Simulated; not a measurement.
Start of a relaxation of Si3C:

```cif
data_structure
_symmetry_space_group_name_H-M 'Cmmm'
_symmetry_Int_Tables_number 65
_cell_length_a 5.3750
_cell_length_b 7.3219
_cell_length_c 2.6400
_cell_angle_alpha 90.000
_cell_angle_beta 90.000
_cell_angle_gamma 90.000
_cell_volume 103.90
loop_
_atom_site_label
_atom_site_type_symbol
_atom_site_symmetry_multiplicity
_atom_site_Wyckoff_symbol
_atom_site_fract_x
_atom_site_fract_y
_atom_site_fract_z
_atom_site_occupancy
Si1 Si 2 b 0.50000 0.00000 0.00000 1
Si2 Si 4 f 0.25000 0.25000 0.50000 1
C1 C 2 a 0.00000 0.00000 0.00000 1
```

These are results of DFT PBE, scalar-relativistic, plane waves, PAW, not measurements. Cutoff 420 eV, Gaussian smearing, Γ-centred meshes. Cell and atoms relax first on a coarse mesh and then on a finer one. In between, the cell is made exact in the group found at 0.06 Å. In metals the finer mesh still leaves noise of several meV/atom or more. The steps can't lower the symmetry of their start. No spin polarisation in the relaxation; trial moments died out in a coarse test.

A guess keeps its type if space group and coordination stay and the shape of the cell changes little (axis ratios within about 15 %, angles within 6°); the volume may change.

Question: Does it keep its structure type, or change into something else?

Answer: It doesn't keep its type. The symmetry goes from Cmmm (No. 65) to P4/mmm (No. 123). The volume per atom shrinks by 6.6 %, from 13.0 to 12.1 Å³. The shortest distance goes from 2.63 Å (Si–C and Si–Si) to 2.52 Å (Si–C and Si–Si). Counting neighbours within 15 % of an atom's shortest distance, the start has C 12, Si 12 and the end C 10, Si 10. In detail, at the end Si on a site of symmetry 4/mmm has 10 Si at 2.52–2.62 Å and 4 C at 3.04 Å; Si on a site of symmetry mmm is surrounded by 4 C at 2.52 Å, 6 Si at 2.52–2.62 Å and 4 Si at 3.04 Å; around C lie 8 Si at 2.52 Å, 2 C at 2.62 Å and 4 Si at 3.04 Å.

```cif
data_structure
_symmetry_space_group_name_H-M 'P4/mmm'
_symmetry_Int_Tables_number 123
_cell_length_a 4.2993
_cell_length_b 4.2993
_cell_length_c 2.6249
_cell_angle_alpha 90.000
_cell_angle_beta 90.000
_cell_angle_gamma 90.000
_cell_volume 48.52
loop_
_atom_site_label
_atom_site_type_symbol
_atom_site_symmetry_multiplicity
_atom_site_Wyckoff_symbol
_atom_site_fract_x
_atom_site_fract_y
_atom_site_fract_z
_atom_site_occupancy
Si1 Si 1 c 0.50000 0.50000 0.00000 1
Si2 Si 2 e 0.00000 0.50000 0.50000 1
C1 C 1 a 0.00000 0.00000 0.00000 1
```

The zero of energy is the elements' standard structures at the same level; no fitted shifts are applied.

Question: At what energy does it end?

Answer: +1.36 eV/atom. A positive value: parting into the elements would lower its energy.

The last run used a 12×12×18 mesh (in the run's order of axes) for its 4-atom cell and Gaussian smearing of 0.10 eV. The reference form of C is held partly by dispersion forces, which this level lacks. A structure relaxed within its symmetry needn't be a true minimum. Another cell of Si3C relaxed alike, in Pmmn, lies 1.18 eV/atom lower, so this cell isn't the stable form at this level.

Wall times, where recorded: PBE single point (3 runs, 4 atoms), 1.1 to 5 s each; PBE cell relaxation (3 runs, 4 to 8 atoms), 15 to 85 s each. They ran on one thread of Arm Neoverse V2. Launch command: `dft run input.yaml --threads 1 --pin off --max-ram 2560MiB --backend cpu --events-out ev --progress --plain --runs-dir out`. Each time covers all that its run computed. The hosts were shared, and the program was a development build.
